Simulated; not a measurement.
An input:

```yaml
crystal:
  lattice:
    - [4.5978054271, 0.0, 0.0]
    - [-2.2989027135, 3.9818163015, 0.0]
    - [0.0, 0.0, 2.7502834813]
  atoms:
    - { symbol: Zn, position: [0.0, 0.0, 1.0] }
    - { symbol: Zn, position: [0.3333333333, 0.6666666667, 0.5] }
    - { symbol: Zn, position: [0.6666666667, 0.3333333333, 0.5] }
hamiltonian:
  xc: revpbe
  pseudopotentials:
    kind: paw
    paw:
      Zn: "pseudopotentials/Zn.paw"
basis:
  ecutwfc: 420
  fft_grid_basis: typed
kpoints:
  mp_grid: { grid: [9, 9, 13], shift: [0, 0, 0] }
magnetization:
  spin_polarized: false
scf:
  occupations: { method: fermi_dirac, width: 0.1 }
  lower_state_search: "off"
output:
  stress: true
```

and its output:

```
Engine: dft, aarch64-unknown-linux-gnu
Pseudopotentials: kind: paw
Pseudopotential: Zn, paw, valence charge 12, recommended cutoff 420 eV (normal) 
Functional definition: revPBE
  parameter kappa = 1.245
  parameter beta = 0.06672455060314922
  exchange = pbe_x(kappa = kappa, mu = beta*pi^2/3)
  correlation = pbe_c(beta = beta)
Crystal: 3 atoms, lattice volume = 50.351 Å³
Basis set: ecut = 420 eV, 963 PW (Γ)
Bands: 22, of which v1, the nominal top of the filled ones, is band 18 counted from 1 (17 counted from 0)
Symmetry: 24 space group operations
Space group: P6/mmm (ITA 191), of the structure as read, at distance tolerance 3.7e-5 Å
k-points: 84 of 1053
Non-local potential: Zn, projectors of the file, l = 0: 2, l = 1: 2, l = 2: 3, l = 3: 1
PAW form: soft (Blöchl's): semilocal exchange-correlation on the pseudo side does not see the compensation charge
PAW frozen core: Zn, regenerated for the run's functional, and the local potential with it (the file was generated under x = pbe(κ = 0.804, μ = 0.2195149727645171), c = pbe(β = 0.06672455060314922))
PAW one-centre angular grid: Zn, 590 points (default); XC on 64 Gauss nodes
Initial density: superposition of atomic densities (neutral atoms: chi_scale 0, normalization atom), corrected by the library's trained network
Initial wavefunctions: pseudopotential atomic-orbital guess
Functional: x = revpbe(κ = 1.245, μ = 0.2195149727645171), c = pbe(β = 0.06672455060314922)
SCF iter   1: F=—  HF=-9968.396241 eV  |F-HF|=—  |Δ(HF+E_count)|=         —  Δρ=6.04e-3  dr2=9.05e-3  ethr=1.77e-3  ⟨swp⟩=6.0  Hψ=18359  notcnv=0  defer=17
automatic band count: the SCF goes on with 26 bands, as 22 were too few: the levels above may hold too much charge
SCF iter   2: F=—  HF=-9968.393750 eV  |F-HF|=—  |Δ(HF+E_count)|=   2.49e-3  Δρ=1.34e-3  dr2=5.10e-4  ethr=2.51e-5  ⟨swp⟩=2.0  Hψ=4327  notcnv=0  defer=54
SCF iter   3: F=—  HF=-9968.392990 eV  |F-HF|=—  |Δ(HF+E_count)|=   7.61e-4  Δρ=6.03e-4  dr2=9.46e-5  ethr=1.42e-6  ⟨swp⟩=2.0  Hψ=3533  notcnv=0  defer=54
SCF iter   4: F=—  HF=-9968.393025 eV  |F-HF|=—  |Δ(HF+E_count)|=   3.50e-5  Δρ=1.79e-4  dr2=7.37e-6  ethr=2.63e-7  ⟨swp⟩=2.0  Hψ=3539  notcnv=0  defer=54
SCF iter   5: F=—  HF=-9968.393026 eV  |F-HF|=—  |Δ(HF+E_count)|=   8.68e-7  Δρ=7.97e-5  dr2=2.27e-6  ethr=2.05e-8  ⟨swp⟩=2.0  Hψ=3540  notcnv=0  defer=54
SCF iter   6: F=—  HF=-9968.393025 eV  |F-HF|=—  |Δ(HF+E_count)|=   7.38e-7  Δρ=3.72e-5  dr2=3.60e-7  ethr=6.30e-9  ⟨swp⟩=2.0  Hψ=3452  notcnv=0  defer=54
SCF iter   7: F=-9968.393025 eV  HF=-9968.393025 eV  |F-HF|=1.50e-8  |Δ(HF+E_count)|=   8.61e-8  Δρ=7.43e-6  dr2=1.54e-8  ethr=2.78e-10  ⟨swp⟩=4.9  Hψ=8086  notcnv=0
SCF 1 converged in 7 iterations: F = -9968.393025 eV  dr2 = 1.54e-8
SCF converged after 7 iterations
Free energy (F): -9968.393025 eV
Harris-Foulkes:  -9968.393025 eV  (|F-HF|=1.50e-8)
Internal energy: -9968.361180 eV  (E = F + TS)
E sigma→0 (E₀):  -9968.377102 eV
Entropy (-TS):   -0.031845 eV (-10.615 meV/atom)
Fermi energy:    9.798207 eV
--- Per-component energies (eV) ---
  E_band       = 108.965409
  E_kinetic    = 389.961452
  E_local      = -4795.733718  (includes V_loc(G=0)·N_el)
  E_nonlocal   = 1834.325733
  E_hartree    = 2006.600970
  E_xc         = -411.671581
  E_vxc        = -153.665088  (∫ρ·V_xc dr)
  E_paw        = -5488.336971  (= ΣΔE_a)
  E_vpaw       = -1179.135087  (= ΣTr[D̂ρ^β])
  E_aug_tail   = -0.001065  (compensation charges beyond the density's cutoff)
  E_ewald      = -3503.335288
  E_core_change = -0.170712  (= ΣΔE_core)
  E_smearing   = -0.031845  (= −TS)
  E_closure    = 0.000000  (closes the sum)
  Σ components = -9968.393025   (vs F -9968.393025, Δ=0.00e0)
--- Stress (GPa, compression-positive) ---
       -2.352019      -0.000000       0.000000
       -0.000000      -2.352019       0.000000
        0.000000       0.000000      -1.310033
  P = ⅓ Tr σ = -2.0047 GPa (-20.047 kbar)
```

Launched by

```sh
dft run input.yaml --threads 2 --pin off --max-ram 5120MiB --backend cpu --events-out ev --progress --plain --runs-dir out
```

On 2 threads of Arm Neoverse V1 (shared host) this took about 3.9 s of wall time and 7.6 s of CPU time.
